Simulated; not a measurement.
Method: DFT PBE, scalar-relativistic, plane waves, PAW. Settings: cutoff 420 eV, Γ-centred meshes spaced at most about 0.3 Å⁻¹, and about 0.25 Å⁻¹ or finer for metals (2π included), Gaussian smearing. No spin polarisation.

All energies are static (0 K, no zero-point motion).

Two relaxed structures of Sn2GeO2:

A.

```
Sn Ge O
1.0
     3.84297    0.00000    0.00000
     0.00000    3.84297    0.00000
     0.00000    0.00000    6.35718
Sn Ge O
2 1 2
Direct
  0.50000 0.50000 0.80257
  0.00000 0.00000 0.42116
  0.50000 0.50000 0.23028
  0.50000 0.00000 0.65459
  0.00000 0.50000 0.65459
```

B.

```
Sn Ge O
1.0
    -1.84642    1.84642    6.43942
     1.84642   -1.84642    6.43942
     1.84642    1.84642   -6.43942
Sn Ge O
2 1 2
Direct
  0.65426 0.65426 0.00000
  0.34574 0.34574 0.00000
  0.00000 0.00000 0.00000
  0.25000 0.75000 0.50000
  0.75000 0.25000 0.50000
```

**Question.** Which would you expect to be lower, and how large is the difference?

**Answer.** They are level within the accuracy (2 meV/atom apart, with B the lower in these runs). A has space group P4mm (No. 99), 18.8 Å³/atom and no gap on its mesh; B has space group I4/mmm (No. 139), 17.6 Å³/atom and no gap. The shortest distance is 2.14 Å (Sn–O) in A and 2.22 Å (Sn–O) in B. In A, Sn on its first site has 4 O at 2.14 Å and 1 Ge at 2.72 Å; around Ge lie 1 Sn at 2.72 Å and 4 Sn at 2.98 Å; O is surrounded by 2 Sn at 2.14 Å, 2 Sn at 2.43 Å and 4 O at 2.72 Å; 1 more site not described. In B, Sn has 4 O at 2.22 Å and 4 Ge at 3.28 Å; Ge is surrounded by 8 Sn at 3.28 Å, 4 Ge at 3.69 Å and 8 O at 3.71 Å; O is surrounded by 4 Sn at 2.22 Å, 4 O at 2.61 Å, 4 O at 3.69 Å and 4 Ge at 3.71 Å. Both come from invented guesses.

For metals, differences of a few meV/atom aren't resolved. The zero gap of I4/mmm may come from the functional, which often closes small gaps. Cells relaxed within their symmetry can be saddle points.
